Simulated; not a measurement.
Theory: DFT PBE, scalar-relativistic, plane waves, PAW. All cells share a 420 eV cutoff and Γ-centred k meshes spaced at most about 0.3 Å⁻¹ (about 0.25 or finer for metals, 2π included). Cells run with spin keep no moment; the others have no spin polarisation.

All energies are static (0 K, no zero-point motion).

Two forms of Ca3SiN2 were relaxed alike.

A.

```cif
data_structure
_symmetry_space_group_name_H-M 'R-3m:H'
_symmetry_Int_Tables_number 166
_cell_length_a 7.9138
_cell_length_b 7.9138
_cell_length_c 12.0571
_cell_angle_alpha 90.000
_cell_angle_beta 90.000
_cell_angle_gamma 120.000
_cell_volume 653.96
loop_
_atom_site_label
_atom_site_type_symbol
_atom_site_symmetry_multiplicity
_atom_site_Wyckoff_symbol
_atom_site_fract_x
_atom_site_fract_y
_atom_site_fract_z
_atom_site_occupancy
Ca1 Ca 9 d 0.83333 0.16667 0.16667 1
Si1 Si 3 a 0.00000 0.00000 0.00000 1
N1 N 6 c 0.33333 0.66667 0.52528 1
```

B.

```cif
data_structure
_symmetry_space_group_name_H-M 'I4/mmm'
_symmetry_Int_Tables_number 139
_cell_length_a 4.1405
_cell_length_b 4.1405
_cell_length_c 17.1310
_cell_angle_alpha 90.000
_cell_angle_beta 90.000
_cell_angle_gamma 90.000
_cell_volume 293.69
loop_
_atom_site_label
_atom_site_type_symbol
_atom_site_symmetry_multiplicity
_atom_site_Wyckoff_symbol
_atom_site_fract_x
_atom_site_fract_y
_atom_site_fract_z
_atom_site_occupancy
Ca1 Ca 4 e 0.00000 0.00000 0.31285 1
Ca2 Ca 2 a 0.00000 0.00000 0.00000 1
Si1 Si 2 b 0.50000 0.50000 0.00000 1
N1 N 4 d 0.50000 0.00000 0.25000 1
```

Question: Which would you expect to be lower, and how large is the difference?

Answer: A is lower, by 0.46 eV/atom. A has space group R-3m (No. 166), 36.3 Å³/atom and no gap on its mesh; B has space group I4/mmm (No. 139), 24.5 Å³/atom and no gap. The shortest distance is 1.70 Å (Si–N) in A and 2.33 Å (Ca–N) in B. The lower one is the more open, so pressure narrows the difference. In A, Ca has 2 N at 2.30 Å and 2 Si at 3.04 Å; around Si lie 2 N at 1.70 Å and 6 Ca at 3.04 Å; N has 1 Si at 1.70 Å and 3 Ca at 2.30 Å. In B, Ca on a site of symmetry 4mm is surrounded by 4 N at 2.33 Å and 1 Si at 3.21 Å; Si is surrounded by 4 Ca at 2.93 Å and 2 Ca at 3.21 Å; N has 4 Ca at 2.33 Å and 4 N at 2.93 Å; 1 more site not described. Both come from invented guesses. The lowest form computed isn't among them: it has space group P6/mmm (No. 191), 18.7 Å³/atom and lies 25 meV/atom below the best shown.

A magnetic state wasn't ruled out in cells without spin, among them R-3m. Cells relaxed within their symmetry can be saddle points. Some types were kept out of the candidates beforehand, so the set may lack a known form.
